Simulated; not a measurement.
# NaCl: single run

input.yaml:

```yaml
crystal:
  lattice:
    - [0.0, 2.903249, 2.903249]
    - [2.903249, 0.0, 2.903249]
    - [2.903249, 2.903249, 0.0]
  atoms:
    - { symbol: Na, position: [0.0, 0.0, 0.0] }
    - { symbol: Cl, position: [0.5, 0.5, 0.5] }
  symmetry: { tolerance: 0.0003 }
kpoints:
  mp_grid: { grid: [5, 5, 5], shift: [0, 0, 0] }
magnetization:
  spin_polarized: false
scf:
  occupations: { method: fermi_dirac, width: 0.1137 }
  max_iter: 50
hamiltonian:
  pseudopotentials: { kind: paw }
  xc: r2scan
basis:
  ecutwfc: 30
output:
  forces: true
  stress: true
  eigenvalues: true
```

Launch command:

```bash
dft run input.yaml --threads 1 --pin off --max-ram 2560MiB --backend cpu --events-out ev --progress --plain --runs-dir out
```

Origin of the cell: a known structure type with other elements, at an estimated volume, so it need not be a known compound.

Output (shortened):

```
Warning: basis.ecutwfc = 30 eV is below the records' recommended 500 eV, and the density's cutoff is lower with it unless basis.ecutrho_ratio is high enough to keep the records' density cutof […]
Pseudopotentials: kind: paw
Pseudopotential: Na, paw, valence charge 9, recommended cutoff 500 eV (meta_gga), Na.paw
Pseudopotential: Cl, paw, valence charge 7, recommended cutoff 500 eV (meta_gga), Cl.paw
Functional definition: r2SCAN
  exchange = r2scan_x(k0 = k0, k1 = k1, a1 = a1)
  correlation = r2scan_c
Crystal: 2 atoms, lattice volume = 48.942 Å³
Basis set: ecut = 30 eV, 15 PW (Γ), exchange–correlation on 32×32×32 points (64 copies of the dense FFT grid, shifted against one another)
Bands: 12, of which v1, the nominal top of the filled ones, is band 8 counted from 1 (7 counted from 0)
Symmetry: 48 space group operations
[… 8 lines left out …]
Initial density: superposition of atomic densities (neutral atoms: chi_scale 0, normalization atom), corrected by the library's trained network
Functional: x = r2scan, c = r2scan; τ floored in thin density (d = 2e-4 eV/Å³)
SCF iter   1: F=—  HF=-2252.043255 eV  Δρ=9.45e-1  dr2=4.05e2  dr2_τ=5.90e0
SCF iter   2: F=—  HF=-1889.389677 eV  Δρ=1.19e-1  dr2=1.37e1  dr2_τ=4.83e-1
SCF iter   3: F=—  HF=-1881.451619 eV  Δρ=2.98e-2  dr2=7.25e-1  dr2_τ=8.83e-3
SCF iter   4: F=—  HF=-1881.449388 eV  Δρ=1.63e-3  dr2=2.91e-3  dr2_τ=1.93e-5
SCF iter   5: F=—  HF=-1881.447583 eV  Δρ=5.03e-4  dr2=2.72e-4  dr2_τ=1.32e-6
SCF iter   6: F=—  HF=-1881.447392 eV  Δρ=1.46e-5  dr2=1.06e-7  dr2_τ=1.70e-9
SCF iter   7: F=—  HF=-1881.447398 eV  Δρ=1.82e-6  dr2=3.33e-9  dr2_τ=1.77e-11
SCF iter   8: F=-1881.447398 eV  HF=-1881.447398 eV  Δρ=3.28e-8  dr2=1.09e-12  dr2_τ=3.75e-15
SCF 1 converged in 8 iterations: F = -1881.447398 eV  dr2 = 1.09e-12
SCF converged after 8 iterations
Free energy (F): -1881.447398 eV
Harris-Foulkes:  -1881.447398 eV  (|F-HF|=1.82e-12)
Internal energy: -1881.434142 eV  (E = F + TS)
E sigma→0 (E₀):  -1881.440770 eV
Entropy (-TS):   -0.013256 eV (-6.628 meV/atom)
[… 16 lines left out …]
  Σ components = -1881.447398   (vs F -1881.447398, Δ=0.00e0)
--- Forces (eV/Å), atoms counted from 1 ---
  atom   1  Na    -0.000000     0.000000     0.000000
  atom   2  Cl     0.000000    -0.000000    -0.000000
  max |Σ_I F_I| component: 0.0 eV/Å
--- Stress (GPa, compression-positive) ---
     -880.546942      -0.000000      -0.000000
       -0.000000    -880.546942       0.000000
        0.000000      -0.000000    -880.546942
  P = ⅓ Tr σ = -880.5469 GPa (-8805.469 kbar)
```

Problem. Why shouldn't this run be trusted?

Solution. It holds a cutoff far too low: `basis.ecutwfc` typed as 30. Self-consistency was reached. Its numbers aren't properties of the system.

The run behind this (2 atoms in its input) took 0.35 s on one thread (processor not recorded). The program was a development build.
